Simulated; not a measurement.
# CdBr2: the cell at several levels of theory

An exercise on one series of results from a longer session: the logs are not shown, and one member is left open.

The runs shown are made with an electronic-structure code. PAW datasets, plane waves, zero pressure. The cell comes from a prototype generator: it can be a known phase or a hypothetical one. Spin polarisation is off.

### The structure to begin with

This is the cell as the run starts from it, not yet at rest; its lengths are not the crystal's.

Space group Fm-3m (No. 225), cubic; conventional cell a = 6.459 Å, 22.46 Å³ an atom. Cd has 8 Br at 2.80 Å; Br has 4 Cd at 2.80 Å.

Structure file:

```cif
data_structure
_symmetry_space_group_name_H-M 'P 1'
_symmetry_Int_Tables_number 1
_cell_length_a 4.5674
_cell_length_b 4.5674
_cell_length_c 4.5674
_cell_angle_alpha 60.000
_cell_angle_beta 60.000
_cell_angle_gamma 60.000
_cell_volume 67.37
loop_
_atom_site_label
_atom_site_type_symbol
_atom_site_fract_x
_atom_site_fract_y
_atom_site_fract_z
_atom_site_occupancy
Cd1 Cd 0.00000 0.00000 0.00000 1
Br1 Br 0.25000 0.25000 0.25000 1
Br2 Br 0.75000 0.75000 0.75000 1
```

The first run:

input.yaml reads:

```yaml
crystal:
  lattice:
    - [0.0, 3.2296514257, 3.2296514257]
    - [3.2296514257, 0.0, 3.2296514257]
    - [3.2296514257, 3.2296514257, 0.0]
  atoms:
    - { symbol: Cd, position: [0.0, 0.0, 0.0] }
    - { symbol: Br, position: [0.25, 0.25, 0.25] }
    - { symbol: Br, position: [0.75, 0.75, 0.75] }
kpoints:
  mp_grid: { grid: [6, 6, 6] }
hamiltonian:
  xc: pbe
scf:
  occupations: { method: fermi_dirac, width: 0.02 }
relax:
  f_tol: 0.005
  cell: {}
```

The run is started by

```bash
$ dft run input.yaml --threads 2 --pin off --max-ram 2211MiB --backend cpu --events-out ev --progress --plain --runs-dir out
```

Among the steps run: Relaxation with PBE; Relaxing with r2SCAN; Relaxing with PBEsol; LDA: cell and atoms; Relaxing with HSE06.

One of the session's tables, all rows but one given; the rest of the session is left out.

It belongs to the step «The cells side by side». 

| level | a (Å) | volume (Å³/atom) |
| --- | --- | --- |
| PBE | ? | ? |
| r2SCAN | 6.941 | 27.865 |
| PBEsol | 6.863 | 26.938 |
| LDA | 6.770 | 25.857 |
| HSE06 | 6.944 | 27.907 |

Estimate the missing values for PBE.

The run gave: a (Å): 7.010; volume (Å³/atom): 28.701. In the column «a (Å)» it is the highest.

In words: The first relaxation changed the volume by +27.8 % from the start. The volume runs from LDA (least) to PBE (most), a spread of 11.0 %, or 3.5 % in length if all axes shared it alike. The meshes differ: PBE 6×6×6, r2SCAN 6×6×6, PBEsol 6×6×6, LDA 6×6×6, HSE06 4×4×4.

Wall time of the runs with 3 atoms in the input: LDA relaxation, 3.5 s; PBEsol relaxation, 3.6 s; PBE relaxation, 5.2 s; r2SCAN relaxation, 7.5 s; HSE06 relaxation, 36 s. They ran on 2 threads of Arm Neoverse V2. The times give a sense of scale, and aren't a controlled comparison. The hosts were shared with other jobs. The program was a development build.
